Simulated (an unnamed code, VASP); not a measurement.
SiC: VASP beside the unnamed code

```
CELL_PARAMETERS angstrom
3.11786 0.00000 0.00000
-1.55893 2.70014 0.00000
0.00000 0.00000 23.80000
ATOMIC_POSITIONS crystal
Si 0.33333 0.66667 0.29412
C 0.66667 0.33333 0.29412
```

Alike in both runs: functional PBE; dispersion D4; k mesh 12 × 12 × 1; occupations gaussian, width 0.03 eV; no spin polarisation.

The unnamed code relaxed the structure, and its values are those at the end. VASP's run is a single point on that final structure, the one shown.

```csv
,VASP,unnamed code
version,VASP 6.6.1,unnamed code
potentials or method,"VASP PAW PBE potentials, release 64 (Si, C)","scalar-relativistic, plane waves, PAW"
plane-wave cutoff (eV),520,420
valence electrons in the cell,8,8
```

The unnamed code gave:

| Item | Value |
| --- | --- |
| gap on the k mesh at the Fermi level (eV) | 2.49 |
| least direct gap on the mesh (eV) | 2.49 |

**Question.** What did VASP give for the same quantities?

**Answer.** gap on the k mesh at the Fermi level (eV): 2.48; least direct gap on the mesh (eV): 2.48.

The unnamed code warned: «dispersion_switch_in_reach».

PBE gaps usually lie below the measured ones, often by a third to a half.

How long it took:

- unnamed code: 5.9 s of wall time on 4 threads of an Intel Xeon Platinum 8488C (Sapphire Rapids), started by `dft run input.yaml --threads 4 --pin off --max-ram 10240MiB --backend cpu --events-out ev --progress --plain --runs-dir out`.

Each time is that of a single run on a shared host, so it is rough. The unnamed code's time covers its whole relaxation, of 6 steps. The unnamed code was a development build. These times show the scale of the cost.
